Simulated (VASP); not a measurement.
Runs of VASP 6.6.1 on Cr. The structure is hexagonal, space group P6_3/mmc (No. 194). Conventional cell: a = 2.567 Å, b = 2.567 Å, c = 4.585 Å, α = 90.00°, β = 90.00°, γ = 120.00°. Around Cr (site symmetry -6m2) lie 12 Cr at 2.57 to 2.73 Å. This isn't the form of Cr at room conditions, which is bcc.

```tsv
cell	k mesh	gap on the mesh (eV)	pressure (GPa)
P6_3/mmc, 13.08 Å³/atom	16 × 16 × 8	none	-14.9
P6_3/mmc, 12.6 Å³/atom	16 × 16 × 8	none	(a)
P6_3/mmc, 12.11 Å³/atom	16 × 16 × 8	none	-0.3
P6_3/mmc, 12.11 Å³/atom	24 × 24 × 12	none	-0.4
```

Alike in all rows: task single point; level revPBE; potentials or basis VASP PAW PBE potentials, release 64 (Cr_pv); no spin polarisation; cutoff (eV) 520; smearing fermi-dirac 0.1 eV.

Q: Fill in the values left out.

A: (a) -8.4.

Caveats: the PAW data sets were made with another functional, which shifts forces and pressure a little; the run has no spin polarisation.

A gap of «none» marks a metal or a gap under the smearing width.

Timing: 4 timed runs behind this (revPBE single point; inputs of 2 atoms) took 38 s to 2.1 min of wall time each, on one MPI rank of AMD EPYC 9R45 (Zen 5). Launch command: `mpirun -np 1 vasp_std > vasp.out`. The hosts were shared with other jobs, which can slow a run.
